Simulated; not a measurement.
# NbIr (P4/mmm): further runs

The runs below take NbIr through relaxation of the atoms, with PBE.

Everything below comes from runs of the program. Logs are shortened: lines on timing, memory, paths and dates and some standing lists are left out, and cuts for length are marked.

## 1. The cell of the first run

Symmetry: P4/mmm, No. 123, tetragonal system. The conventional cell has a = 3.210 Å, b = 3.210 Å, c = 3.242 Å, α = 90.00°, β = 90.00°, γ = 90.00°. Nb (site symmetry 4/mmm) has 8 Ir at 2.79 Å as nearest neighbours. Around Ir (site symmetry 4/mmm) lie 8 Nb at 2.79 Å.

The cell was built by a generator and needn't be a form met in nature.

## 2. Relaxation of the atoms, PBE (strained by +1 %)

input.yaml reads:

```yaml
crystal:
  lattice:
    - [3.2420293, 0.0, 0.0]
    - [0.0, 3.20993, 0.0]
    - [0.0, 0.0, 3.20993]
  atoms:
    - { symbol: Nb, position: [0.5, 0.5, 0.5] }
    - { symbol: Ir, position: [0.0, 0.0, 0.0] }
hamiltonian:
  xc: pbe
  pseudopotentials: { kind: paw }
kpoints:
  mp_grid: { grid: [8, 8, 8] }
scf:
  occupations: { method: fermi_dirac, width: 0.05 }
output:
  forces: true
  stress: true
  eigenvalues: true
relax:
  f_tol: 0.01
  max_steps: 40
```

Potentials or basis: built-in PAW.

Launch:

```bash
dft run input.yaml --threads 2 --pin off --max-ram 5632MiB --backend cpu --events-out ev --progress --plain --runs-dir out
```

Log:

```text
Warning: output.stress: scf.convergence.dr2_threshold = 1e-7 eV (the SCF's general default) is looser than the 2e-10 eV advised for a printed stress (1e-10 eV for each atom of the cell: 2). What an SCF threshold leaves in a stress goes as its square root, and in the free energy as the threshold itself, and one threshold admits the most on a small cell: of the crystals measured, under no hybrid functional and no lock of the moments, on runs that ended without the residual-converged pass, on stresses that held no estimate of that error, the worst erred by over 100 MPa in a component at 1e-7 eV an atom and by under 5 at 1e-10. Every solve of this run answers to scf.convergence.dr2_threshold, and the tensor of one is reported: a single SCF on the reported geometry and on this run's grids (its basis.xc_grid and basis.ecutrho_ratio typed), with scf.convergence.dr2_threshold at 2e-10 eV or tighter, prints it and tightens no other solve. Else set scf.convergence.dr2_threshold to 2e-10 eV or tighter. The threshold is an SCF's pass mark: one that does not reach it within its budget of iterations ends unconverged, or closes short of it on a stop that the run arms, and scf.convergence.dr2_threshold's page says what that costs each kind of run
Warning: RAYON_NUM_THREADS=2 ignored (pool sized by the plan → 2); use --threads N
Engine: dft, aarch64-unknown-linux-gnu
Pseudopotentials: kind: paw
Pseudopotential: Nb, paw, valence charge 13, recommended cutoff 420 eV (normal), Nb.paw
Pseudopotential: Ir, paw, valence charge 17, recommended cutoff 420 eV (normal), Ir.paw
Functional definition: PBE
  parameter kappa = 0.804
  parameter beta = 0.06672455060314922
  exchange = pbe_x(kappa = kappa, mu = beta*pi^2/3)
  correlation = pbe_c(beta = beta)
Crystal: 2 atoms, lattice volume = 33.405 Å³
Basis set: ecut = 420 eV, 643 PW (Γ), exchange–correlation on 48×48×48 points (8 copies of the dense FFT grid, shifted against one another)
Bands: 19, of which v1, the nominal top of the filled ones, is band 15 counted from 1 (14 counted from 0)
Symmetry: 16 space group operations
Space group: P4/mmm (ITA 123), of the structure as read, at distance tolerance 3.2e-5 Å
k-points: 75 of 512
Non-local potential: Nb, projectors of the file, l = 0: 3, l = 1: 2, l = 2: 2, l = 3: 1
Non-local potential: Ir, projectors of the file, l = 0: 3, l = 1: 2, l = 2: 2, l = 3: 1
PAW form: soft (Blöchl's): semilocal exchange-correlation on the pseudo side does not see the compensation charge
PAW one-centre angular grid: Nb, 590 points (default); XC on 64 Gauss nodes
PAW one-centre angular grid: Ir, 590 points (default); XC on 64 Gauss nodes
Initial density: superposition of atomic densities (neutral atoms: chi_scale 0, normalization atom), corrected by the library's trained network
Initial wavefunctions: pseudopotential atomic-orbital guess
Functional: x = pbe(κ = 0.804, μ = 0.2195149727645171), c = pbe(β = 0.06672455060314922)
SCF iter   1: F=—  HF=-16488.013211 eV  |F-HF|=—  |Δ(HF+E_count)|=         —  Δρ=4.65e-3  dr2=6.09e-3  ethr=1.77e-3  ⟨swp⟩=4.5  Hψ=5745  notcnv=0
preconditioner: auto → none  [metal: Δε(μ)=0.017 eV  Ē_g=5.161 eV  σ=0.050 eV  W_gap=0.09  n_scr=6 (ndim 8)  ℏωp=24.0 eV  f_vac=0.000  D(μ)=3.62/eV (n_scr^D=56)  sad-step TF]
SCF iter   2: F=—  HF=-16488.014617 eV  |F-HF|=—  |Δ(HF+E_count)|=   1.41e-3  Δρ=2.98e-3  dr2=3.91e-3  ethr=2.03e-5  ⟨swp⟩=2.0  Hψ=2342  notcnv=0
SCF iter   3: F=—  HF=-16488.014268 eV  |F-HF|=—  |Δ(HF+E_count)|=   3.49e-4  Δρ=5.67e-4  dr2=8.86e-5  ethr=1.30e-5  ⟨swp⟩=1.4  Hψ=1483  notcnv=0
SCF iter   4: F=—  HF=-16488.014265 eV  |F-HF|=—  |Δ(HF+E_count)|=   3.30e-6  Δρ=1.88e-4  dr2=1.06e-5  ethr=2.95e-7  ⟨swp⟩=2.3  Hψ=2172  notcnv=0
SCF iter   5: F=—  HF=-16488.014261 eV  |F-HF|=—  |Δ(HF+E_count)|=   3.32e-6  Δρ=2.69e-5  dr2=1.79e-7  ethr=3.54e-8  ⟨swp⟩=2.9  Hψ=2688  notcnv=0
SCF iter   6: F=-16488.014261 eV  HF=-16488.014261 eV  |F-HF|=1.90e-9  |Δ(HF+E_count)|=   2.00e-8  Δρ=7.66e-6  dr2=1.14e-8  ethr=3.33e-10  ⟨swp⟩=4.0  Hψ=4564  notcnv=0
SCF 1 converged in 6 iterations: F = -16488.014261 eV  dr2 = 1.14e-8
relax step   1: F+E_penalty+E_count = -16488.01426133 eV  Δ(F+E_penalty+E_count) = +0.000e0 eV  max|allowed force component| = 9.861e-31 eV/Å  Δτ_max = 0.0000 Å  (6 SCF iters, accepted)
SCF converged after 6 iterations
Free energy (F): -16488.014261 eV
Harris-Foulkes:  -16488.014261 eV  (|F-HF|=1.90e-9)
Internal energy: -16487.984823 eV  (E = F + TS)
E sigma→0 (E₀):  -16487.999542 eV
Entropy (-TS):   -0.029439 eV (-14.719 meV/atom)
Fermi energy:    20.888449 eV
--- Per-component energies (eV) ---
  E_band       = -202.874939
  E_kinetic    = 1015.004973
  E_local      = -1957.627374  (includes V_loc(G=0)·N_el)
  E_nonlocal   = 191.914158
  E_hartree    = 699.638786
  E_xc         = -442.940060
  E_vxc        = -512.233347  (∫ρ·V_xc dr)
  E_paw        = -12296.512064  (= ΣΔE_a)
  E_vpaw       = -339.213041  (= ΣTr[D̂ρ^β])
  E_aug_tail   = 0.000068  (compensation charges beyond the density's cutoff)
  E_ewald      = -3697.463310
  E_smearing   = -0.029439  (= −TS)
  E_closure    = -0.000000  (closes the sum)
  Σ components = -16488.014261   (vs F -16488.014261, Δ=0.00e0)
--- Forces (eV/Å), atoms counted from 1 ---
  atom   1  Nb     0.00000000     0.00000000     0.00000000
  atom   2  Ir     0.00000000    -0.00000000     0.00000000
  max |Σ_I F_I| component: 4.34e-30 eV/Å
--- Stress (GPa, compression-positive) ---
       -0.694551       0.000000       0.000000
        0.000000      -2.972055       0.000000
        0.000000       0.000000      -2.972055
  P = ⅓ Tr σ = -2.2129 GPa (-22.129 kbar)
--- Band table (eV; the first three rows and the last of 75) ---
  k-point 0: bands = ["-71.4694", "-34.7207", "-28.3370", "-28.3370", "-28.3344", "-10.6294", "-10.6065", "-10.6065", "12.2058", "14.9842", "14.9982", "18.1926", "18.1926", "18.2752", "21.5620", "21.6883", "24.1426", "24.1572", "24.1572"]
  k-point 1: bands = ["-71.4692", "-34.7176", "-28.3451", "-28.3360", "-28.3333", "-10.6604", "-10.6277", "-10.6046", "12.5349", "15.1454", "15.2442", "18.1621", "18.2418", "18.3010", "21.2878", "21.7344", "23.2760", "23.3082", "23.9325"]
  k-point 2: bands = ["-71.4685", "-34.7104", "-28.3644", "-28.3334", "-28.3307", "-10.7885", "-10.6235", "-10.6002", "13.4472", "15.6002", "15.8626", "18.1177", "18.1888", "18.5964", "20.3793", "21.8934", "21.9499", "21.9656", "23.3681"]
  k-point 74: bands = ["-71.4642", "-34.6434", "-28.3917", "-28.3917", "-28.3808", "-10.8892", "-10.8892", "-10.8805", "16.9100", "16.9626", "16.9626", "17.8404", "17.8796", "17.8796", "20.3605", "20.4160", "24.0140", "24.1020", "24.4568"]
--- Relaxed structure (1 steps of the walk, 1 accepted, 0 SCFs on fresh bases) ---
  F+E_penalty+E_count = -16488.01426133 eV   max|allowed force component| = 9.861e-31 eV/Å
  atoms:
    - { symbol: Nb, position: [0.5, 0.5, 0.5] }
    - { symbol: Ir, position: [0.0, 0.0, 0.0] }
```

Run time: 1.5 s. Hardware: 2 threads of Arm Neoverse V2, shared host; peak memory 0.34 GiB.

What came out:

- Free energy: -16488.0143 eV
- Pressure after relaxing: -2.2 GPa
- Band gap on the k mesh: none (metal or under the smearing width)

Final structure:
```
Nb Ir
1.0
     3.24203    0.00000    0.00000
     0.00000    3.20993    0.00000
     0.00000    0.00000    3.20993
Nb Ir
1 1
Direct
  0.50000 0.50000 0.50000
  0.00000 0.00000 0.00000
```

Levels at points of the mesh, in eV from the Fermi level:
```csv
k point,band 13,band 14,band 15,band 16,band 17,band 18
"(0.00, 0.00, 0.00)",-2.70,-2.61,0.67,0.80,3.25,3.27
"(0.00, 0.00, -0.50)",-2.68,-2.20,-1.74,-0.44,-0.33,0.10
"(0.00, -0.50, -0.50)",-0.55,-0.41,0.55,0.55,1.33,3.09
"(-0.50, 0.00, 0.00)",-2.65,-2.23,-1.70,-0.32,-0.32,-0.05
"(-0.50, 0.00, -0.50)",-0.64,-0.49,0.46,0.50,1.19,3.01
"(-0.50, -0.50, -0.50)",-3.01,-3.01,-0.53,-0.47,3.13,3.21
```

Caveat: the relaxation stopped at its first step, so nothing moved; the thresholds are loose for stress. The run has no spin-orbit coupling, so splittings on Ir are missing.

## 3. Relaxation of the atoms, PBE (strained by +2 %)

input.yaml, as its differences from that of step 2:

```diff
@@ -2,3 +2,3 @@
   lattice:
-    - [3.2420293, 0.0, 0.0]
+    - [3.2741286, 0.0, 0.0]
     - [0.0, 3.20993, 0.0]
```

Potentials or basis: built-in PAW.

Launch:

```bash
dft run input.yaml --threads 2 --pin off --max-ram 5632MiB --backend cpu --events-out ev --progress --plain --runs-dir out
```

Run time: 1.5 s. Hardware: 2 threads of Arm Neoverse V2, shared host; peak memory 0.34 GiB.

Results (log left out):

* Free energy: -16488.0118 eV
* Pressure after relaxing: -4.5 GPa
* Band gap on the k mesh: none (metal or under the smearing width)

Stress tensor (GPa, compression positive):
```
-1.75  0.00  0.00
 0.00 -5.86  0.00
 0.00  0.00 -5.86
```

Final structure:
```
CELL_PARAMETERS angstrom
3.27413 0.00000 0.00000
0.00000 3.20993 0.00000
0.00000 0.00000 3.20993
ATOMIC_POSITIONS crystal
Nb 0.50000 0.50000 0.50000
Ir 0.00000 0.00000 0.00000
```

Levels at points of the mesh, in eV from the Fermi level:
```
              k point  band 12  band 13  band 14  band 15  band 16  band 17  band 18  band 19
   (0.00, 0.00, 0.00)    -2.68    -2.68    -2.52     0.61     0.85     3.20     3.23     3.23
  (0.00, 0.00, -0.50)    -2.73    -2.63    -2.14    -1.72    -0.50    -0.28     0.15     1.54
 (0.00, -0.50, -0.50)    -4.33    -0.51    -0.32     0.59     0.59     1.41     3.10     3.64
  (-0.50, 0.00, 0.00)    -2.58    -2.58    -2.21    -1.65    -0.25    -0.25    -0.15     1.66
 (-0.50, 0.00, -0.50)    -4.12    -0.71    -0.46     0.42     0.49     1.13     2.96     3.60
(-0.50, -0.50, -0.50)    -3.03    -2.95    -2.95    -0.55    -0.44     3.04     3.22     3.54
```

Caveat: the relaxation stopped at its first step, so nothing moved; the thresholds are loose for stress.

## 4. Relaxation of the atoms, PBE (strained by +4 %)

input.yaml, as its differences from that of step 3:

```diff
@@ -2,3 +2,3 @@
   lattice:
-    - [3.2741286, 0.0, 0.0]
+    - [3.3383272, 0.0, 0.0]
     - [0.0, 3.20993, 0.0]
```

Launch:

```bash
dft run input.yaml --threads 2 --pin off --max-ram 5632MiB --backend cpu --events-out ev --progress --plain --runs-dir out
```

It took 1.5 s on 2 threads of Arm Neoverse V2, shared host; peak memory 0.34 GiB.

The run converged. Its results:

```
Free energy             : -16488.0000 eV
Pressure after relaxing : -8.7 GPa
Band gap on the k mesh  : none (metal or under the smearing width)
```

Stress tensor (GPa, compression positive):
```
 -3.92   0.00   0.00
  0.00 -11.14   0.00
  0.00   0.00 -11.14
```

Final structure:
```
CELL_PARAMETERS angstrom
3.33833 0.00000 0.00000
0.00000 3.20993 0.00000
0.00000 0.00000 3.20993
ATOMIC_POSITIONS crystal
Nb 0.50000 0.50000 0.50000
Ir 0.00000 0.00000 0.00000
```

Levels at points of the mesh, in eV from the Fermi level:
| k point | band 11 | band 12 | band 13 | band 14 | band 15 | band 16 | band 17 | band 18 | band 19 |
| --- | --- | --- | --- | --- | --- | --- | --- | --- | --- |
| (0.00, 0.00, 0.00) | -5.61 | -2.64 | -2.64 | -2.34 | 0.48 | 0.95 | 3.11 | 3.17 | 3.17 |
| (0.00, 0.00, -0.50) | -3.93 | -2.73 | -2.54 | -2.03 | -1.68 | -0.60 | -0.20 | 0.23 | 1.50 |
| (0.00, -0.50, -0.50) | -4.32 | -4.32 | -0.43 | -0.16 | 0.66 | 0.66 | 1.56 | 3.13 | 3.56 |
| (-0.50, 0.00, 0.00) | -4.09 | -2.44 | -2.44 | -2.16 | -1.55 | -0.33 | -0.14 | -0.14 | 1.71 |
| (-0.50, 0.00, -0.50) | -3.98 | -3.92 | -0.85 | -0.38 | 0.34 | 0.48 | 1.00 | 2.87 | 3.47 |
| (-0.50, -0.50, -0.50) | -3.75 | -2.98 | -2.84 | -2.84 | -0.59 | -0.38 | 2.88 | 3.23 | 3.49 |

Caveat: the relaxation stopped at its first step, so nothing moved; the thresholds are loose for stress.

## 5. The runs side by side

```tsv
cell	gap on the mesh (eV)	pressure (GPa)
atoms relaxed from: strained by +1 %	none	-2.2
atoms relaxed from: strained by +2 %	none	-4.5
atoms relaxed from: strained by +4 %	none	-8.7
```

Alike in all rows: task relaxation of the atoms; level PBE; potentials or basis built-in PAW; no spin polarisation; k mesh 8 × 8 × 8; cutoff (eV) 420; smearing fermi-dirac 0.05 eV.

Caveats: the relaxation stopped at its first step, so nothing moved; the thresholds are loose for stress.

Total energies depend on the potentials used, so only differences within one code and one set of settings carry meaning.
